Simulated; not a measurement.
The calculation used an electronic-structure code, DFT PBE, scalar-relativistic, plane waves, PAW. Cutoff 420 eV, Γ-centred meshes of about 0.25 Å⁻¹ or finer for metals and 0.3 Å⁻¹ for insulators (2π included), Gaussian smearing. Collinear spin where magnetic atoms keep a moment.

Temperature and zero-point effects are left out.

Two relaxed structures of Yb2SF4:

1. (ferromagnetic moments up to 0.5 μB)

```yaml
crystal:
  lattice:
    - [3.51011, 0.00000, 0.00000]
    - [0.00000, 3.51011, 0.00000]
    - [0.00000, 0.00000, 8.32131]
  atoms:
    - { symbol: Yb, position: [0.50000, 0.00000, 0.69179] }
    - { symbol: Yb, position: [0.00000, 0.50000, 0.30821] }
    - { symbol: S, position: [0.50000, 0.50000, 0.00000] }
    - { symbol: F, position: [0.50000, 0.00000, 0.27228] }
    - { symbol: F, position: [0.00000, 0.50000, 0.72772] }
    - { symbol: F, position: [0.50000, 0.50000, 0.50000] }
    - { symbol: F, position: [0.00000, 0.00000, 0.50000] }
```

2. (ferromagnetic moments up to 0.7 μB)

```yaml
crystal:
  lattice:
    - [3.97204, 0.00000, 0.00000]
    - [-1.98602, 3.43989, 0.00000]
    - [0.00000, 0.00000, 9.82255]
  atoms:
    - { symbol: Yb, position: [0.33333, 0.66667, 0.68819] }
    - { symbol: Yb, position: [0.66667, 0.33333, 0.31181] }
    - { symbol: S, position: [0.00000, 0.00000, 0.50000] }
    - { symbol: F, position: [0.33333, 0.66667, 0.29215] }
    - { symbol: F, position: [0.66667, 0.33333, 0.70785] }
    - { symbol: F, position: [0.33333, 0.66667, 0.88660] }
    - { symbol: F, position: [0.66667, 0.33333, 0.11340] }
```

Task: Which form is favoured at zero pressure, and by what margin per atom?

Result: Cell 1 is lower, by 95 meV/atom. Cell 1 has space group P-4m2 (No. 115), 14.6 Å³/atom and no gap on its mesh; cell 2 has space group P-3m1 (No. 164), 19.2 Å³/atom and no gap. Counting F or S atoms around Yb (for each partner element, those within 1.25 times its shortest distance or 1.15 times the sum of covalent radii, where it is the nearest in units of that sum or under 1.3; a plus sign parts groups by distance over the sum of covalent radii), cell 1 has Yb 10 and cell 2 has Yb 1+6. Both come from trial cells of a structure search.

No dispersion correction is applied, so the spacing and binding between layers, chains or molecules are poorly described (P-3m1), and this can change margins and order among such cells. No Hubbard U is applied to the open shell of Yb. Another magnetic order may lie lower. In such compounds a missing gap is often an artefact of a semilocal functional without U, since the open shell pins the Fermi level. Cells relaxed within their symmetry can be saddle points.

Of two of the runs behind this (PBE cell relaxation; inputs of 7 atoms), the shorter took 16 min of wall time and the longer 18 min, on one thread of Arm Neoverse V1. Launch command: `dft run input.yaml --threads 1 --pin off --max-ram 2560MiB --backend cpu --events-out ev --progress --plain --runs-dir out`. The hosts were shared, so the times are rough. The program was a development build.
